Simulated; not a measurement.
CuO: input and output

The input, for the program (plane waves, PAW):

```yaml
crystal:
  lattice:
    - [4.18485087, 2.09242544, 2.09242544]
    - [2.09242544, 4.18485087, 2.09242544]
    - [2.09242544, 2.09242544, 4.18485087]
  atoms:
    - { symbol: Cu, position: [0.0, 0.0, 0.0], spin: 1.0 }
    - { symbol: Cu, position: [0.5, 0.5, 0.5], spin: -1.0 }
    - { symbol: O, position: [0.25, 0.25, 0.25] }
    - { symbol: O, position: [0.75, 0.75, 0.75] }
kpoints:
  mp_grid: { grid: [7, 7, 7], shift: [0, 0, 0] }
  band_path:
    path:
      - [0.0, 0.0, 0.0]
      - [0.5, 1.0, 0.5]
      - [0.875, 1.25, 0.875]
      - [1.125, 1.125, 0.75]
      - [0.0, 0.0, 0.0]
      - [1.0, 1.0, 1.0]
      - [1.0, 1.25, 0.75]
      - [0.5, 1.0, 0.5]
    npoints: 8
magnetization:
  spin_polarized: true
scf:
  occupations: { method: fermi_dirac, width: 0.0382 }
  lower_state_search: "off"
  max_iter: 200
hamiltonian:
  pseudopotentials: { kind: paw }
  xc: pbesol
basis:
  ecutwfc: 420
  fft_grid_basis: typed
output:
  forces: true
  stress: true
  eigenvalues: true
  bader: true
  populations: true
  elf: true
  write_potential: true
  volumetric_format: npy
  dos:
    e_range: [-12, 8]
    de: 0.05
    projected: { site_lists: { Cu: [Cu], O: [O] } }
checkpoint:
  read: saved_state
```

The run starts from an earlier solution of this cell. No atom carries over 0.3 μB, and the net moment is 0.34 μB a cell; the state need not be the lowest.

Parts of the output:

```
Pseudopotentials: kind: paw
Pseudopotential: Cu, paw, valence charge 19, recommended cutoff 420 eV (normal), Cu.paw
Pseudopotential: O, paw, valence charge 6, recommended cutoff 420 eV (normal), O.paw
Functional definition: PBEsol
  exchange = pbesol_x
  correlation = pbesol_c
Crystal: 4 atoms, lattice volume = 36.645 Å³
Basis set: ecut = 420 eV, 707 PW (Γ), exchange–correlation on 72×72×72 points (8 copies of the dense FFT grid, shifted against one another)
Bands: 32, of which v1, the nominal top of the filled ones, is band 25 counted from 1 (24 counted from 0)
Symmetry: 12 space group operations
Space group: R-3m (ITA 166), of the structure as read, at distance tolerance 3.3e-5 Å
Magnetic group: BNS 166.102 (UNI 1332), of the structure as read, at distance tolerance 3.3e-5 Å
k-points: 44 of 343
Initial density: read from a saved state, or passed on in memory by an earlier SCF of this step, an earlier step, the calling program or the single point that the run made first
Starting moments: Σ|m| = 2 μB on 2 of 4 sites; this step starts from the density that it was given
Functional: x = pbesol(κ = 0.804, μ = 0.1235), c = pbesol(β = 0.046)
SCF iter   1: F=—  Δρ=1.24e-2  dr2=3.82e-3  dr2_m=3.18e-2  M=-0.341 μB ∫|m|=0.351 μB
SCF iter   2: F=—  Δρ=8.79e-3  dr2=2.09e-3  dr2_m=1.57e-2  M=-0.341 μB ∫|m|=0.349 μB
SCF iter   3: F=—  Δρ=4.92e-3  dr2=3.56e-4  dr2_m=7.74e-3  M=-0.340 μB ∫|m|=0.349 μB
SCF iter   4: F=—  Δρ=3.40e-3  dr2=9.62e-5  dr2_m=3.79e-3  M=-0.340 μB ∫|m|=0.348 μB
SCF iter   5: F=—  Δρ=2.37e-3  dr2=2.06e-5  dr2_m=1.87e-3  M=-0.340 μB ∫|m|=0.348 μB
SCF iter   6: F=—  Δρ=1.66e-3  dr2=5.65e-6  dr2_m=9.25e-4  M=-0.340 μB ∫|m|=0.348 μB
SCF iter   7: F=—  Δρ=1.17e-3  dr2=2.77e-7  dr2_m=4.56e-4  M=-0.340 μB ∫|m|=0.348 μB
SCF iter   8: F=—  Δρ=8.19e-4  dr2=1.19e-7  dr2_m=2.25e-4  M=-0.340 μB ∫|m|=0.348 μB
SCF iter   9: F=—  Δρ=2.68e-5  dr2=3.17e-7  dr2_m=6.36e-8  M=-0.339 μB ∫|m|=0.348 μB
SCF iter  10: F=—  Δρ=1.10e-4  dr2=8.96e-6  dr2_m=2.07e-7  M=-0.339 μB ∫|m|=0.348 μB
SCF iter  11: F=—  Δρ=2.22e-5  dr2=2.18e-7  dr2_m=2.28e-8  M=-0.339 μB ∫|m|=0.348 μB
SCF iter  12: F=—  Δρ=2.48e-5  dr2=2.88e-7  dr2_m=2.63e-8  M=-0.339 μB ∫|m|=0.348 μB
SCF iter  13: F=-14295.9458 eV  Δρ=1.26e-5  dr2=4.82e-8  dr2_m=1.39e-8  M=-0.339 μB ∫|m|=0.348 μB
SCF iter  14: F=-14295.9458 eV  Δρ=5.44e-6  dr2=7.78e-9  dr2_m=5.79e-9  M=-0.339 μB ∫|m|=0.347 μB
SCF iter  15: F=-14295.9458 eV  Δρ=6.53e-6  dr2=1.95e-8  dr2_m=3.65e-9  M=-0.339 μB ∫|m|=0.347 μB
SCF iter  16: F=-14295.9458 eV  Δρ=2.76e-6  dr2=2.84e-9  dr2_m=7.47e-10  M=-0.338 μB ∫|m|=0.347 μB
SCF iter  17: F=-14295.9458 eV  Δρ=8.47e-7  dr2=2.27e-10  dr2_m=6.36e-11  M=-0.338 μB ∫|m|=0.347 μB
Magnetization: -0.3383 μB (24.8309 up, 25.1691 down)
Absolute magnetization: 0.3462 μB (∫|ρ↑−ρ↓|, with the PAW one-centre terms)
Spin contamination: 0.0002 ħ² per cell (⟨S²⟩ above its minimum at these occupations)
Per-site moments (μB) at R_I (Å): [(-0.1063, 0.8631), (-0.1063, 0.8631), (-0.0622, 0.8631), (-0.0622, 0.8631)]
Free energy (F): -14295.9458 eV
Harris-Foulkes:  -14295.9458 eV  (|F-HF|=9.28e-11)
Internal energy: -14295.9279 eV  (E = F + TS)
E sigma→0 (E₀):  -14295.9368 eV
Entropy (-TS):   -0.0180 eV (-4.496 meV/atom)
Fermi energy:    13.7601 eV
--- Per-component energies (eV) ---
  E_band       = -761.5394
  E_kinetic    = 941.8712
  E_local      = -9054.9061  (includes V_loc(G=0)·N_el)
  E_nonlocal   = 890.5531
  E_hartree    = 3925.6126
  E_xc         = -320.5059
  E_vxc        = -413.5834  (∫ρ·V_xc dr)
  E_paw        = -3561.0287  (= ΣΔE_a)
  E_vpaw       = -976.7027  (= ΣTr[D̂ρ^β])
  E_aug_tail   = 0.0046  (compensation charges beyond the density's cutoff)
  E_ewald      = -7118.0116
  E_core_change = 0.4830  (= ΣΔE_core)
  E_smearing   = -0.0180  (= −TS)
--- Forces (eV/Å), atoms counted from 1 ---
  atom   1  Cu     0.0000     0.0000     0.0000
  atom   2  Cu     0.0000     0.0000     0.0000
  atom   3  O      0.0000     0.0000     0.0000
  atom   4  O      0.0000     0.0000     0.0000
--- Stress (GPa, compression-positive) ---
       -1.3452      -0.1461      -0.1461
       -0.1461      -1.3452      -0.1461
       -0.1461      -0.1461      -1.3452
  P = ⅓ Tr σ = -1.3452 GPa (-13.452 kbar)
```

Absolute energies hang on the potentials; compare differences alone.

Origin: a known structure type with other elements, at an estimated volume, so it need not be a known compound. Caveats: the k mesh is coarse if the cell is a metal.

Cost: the run behind this (4 atoms in its input) took 35 s of wall time on one thread (processor not recorded). The program was a development build.
